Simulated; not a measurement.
# Notes on Na2Lu2SeS3

```xyz
8
Lattice="6.1297 3.5049 -0.0093 -2.0031 3.4354 -0.0007 2.0360 1.1626 6.8023" Properties=species:S:1:pos:R:3 pbc="T T T"
Lu    6.0472    5.9806    3.6020
Lu    2.4103    5.7206    3.8180
Na    0.1632    4.3624    6.6547
Na    2.0713    3.7966    0.2358
Se    2.2423    3.6289    4.9157
S     4.2621    6.7350    5.1422
S     2.0701    1.4526    1.7218
S     4.1618    5.1590    1.7094
```

Method: r2SCAN, no spin polarisation; PAW, plane waves to 500 eV, 3×5×3 (shifted by 0, 0, 0.5 steps) mesh, fermi-dirac occupations (width 0.1 eV), atoms fixed.

- Formation energy: -1.65 eV an atom against the elements' usual phases (free molecules for gases, crystals otherwise, with no correction for O₂ or N₂), so it is bound against them; other compounds may still compete. Relaxing would lower it.
- Forces: The largest is on Lu2: 5.32 eV/Å, components (-0.71, 2.61, -4.58). It makes 145° with the line to a nearest neighbour, Se5 at 2.37 Å, pointing away from it.
- Contacts: Lu–Se at 2.37 Å: least valence density 0.65 e/Å³ and ELF 0.38 there. Na–S at 2.42 Å: least valence density 0.21 e/Å³ and ELF 0.07 there, a closed-shell (ionic or weak) contact. Lu–S at 2.48 Å: least valence density 0.49 e/Å³ and ELF 0.23 there. These are pseudo-fields; inside the PAW spheres they differ from the all-electron ones.
- Band edges: Within 0.7 eV of the edges, the states project mainly on S p (86 %) below the gap and on Lu d (74 %) above it.
- Electronic structure: The gap on the k mesh is 2.00 eV; the mesh may miss the band edges, so the true gap of this level can be smaller.
- Stress: The pressure is 0.4 GPa (compression positive), so with the atoms held at these fractions the cell is close to zero pressure; the forces are large, so a full relaxation may end otherwise. The principal stresses -3.5, -1.3, 5.8 GPa differ, so its shape would change too.

Origin: a cell with a point defect, so it need not be a known compound. Caveats: an odd or shifted mesh can miss the band edges, so this level's true gap may be smaller; atoms or cell far from equilibrium.

Time and hardware: the run behind this (8 atoms in its input) needed 91 s on 2 threads (processor not recorded). The program was a development build.
